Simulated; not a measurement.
A generator proposed this cell of Al₃GaSb₄.

```xyz
8
Lattice="5.7061 0.0000 0.0000 0.0000 5.7061 0.0000 0.0000 0.0000 5.7061" Properties=species:S:1:pos:R:3 pbc="T T T"
Al    2.8531    2.8531    0.0000
Al    2.8531    0.0000    2.8531
Al    0.0000    2.8531    2.8531
Ga    0.0000    0.0000    0.0000
Sb    4.2796    4.2796    4.2796
Sb    4.2796    1.4265    1.4265
Sb    1.4265    4.2796    1.4265
Sb    1.4265    1.4265    4.2796
```

Level of theory: DFT PBE, scalar-relativistic, plane waves, PAW. Plane waves to 420 eV, a k mesh through Γ of 4×4×4 on the computed 8-atom cell and Gaussian smearing (0.10 eV); no spin polarisation.

Formation energies are uncorrected and refer to the elements' standard structures at the same level.

Question: How far from equilibrium is it?

Answer: The pressure is 22.3 GPa (it wants to expand), the largest force is 0.03 eV/Å, and the energy is +0.21 eV/atom against the elements. The shortest distance is 2.47 Å.

Question: How much does it gain on relaxing, and where does it end?

Answer: Relaxing gains about 0.38 eV/atom in 10 ionic steps and ends at −0.169 eV/atom on the finer mesh. The symmetry stays P-43m (No. 215). The volume per atom grows by 29.8 %, from 23.2 to 30.1 Å³. The shortest distance goes from 2.47 Å (Al–Sb and Ga–Sb) to 2.70 Å (Al–Sb and Ga–Sb). Conventional cell: a = 6.225 Å. Al has 4 Sb at 2.70 Å; Ga has 4 Sb at 2.70 Å; around Sb lie 3 Al at 2.70 Å and 1 Ga at 2.70 Å.

The last run used a 6×6×6 mesh for its 8-atom cell and Gaussian smearing of 0.02 eV. Spin–orbit coupling, which can matter for Sb, is left out. The relaxation can't lower the symmetry of the start. Symmetry constrained the relaxation, so the result can be a saddle point.

Wall times with 8 atoms in the input, where recorded: PBE single point, 7.8 s; PBE cell relaxation (2 runs), 65 to 68 s each. They ran on one thread of Intel Xeon Platinum 8259CL (Skylake/Cascade Lake). Launch command: `dft run input.yaml --threads 1 --pin off --max-ram 2560MiB --backend cpu --events-out ev --progress --plain --runs-dir out`. The times give a sense of scale, and aren't a controlled comparison. The hosts were shared, and the program was a development build.
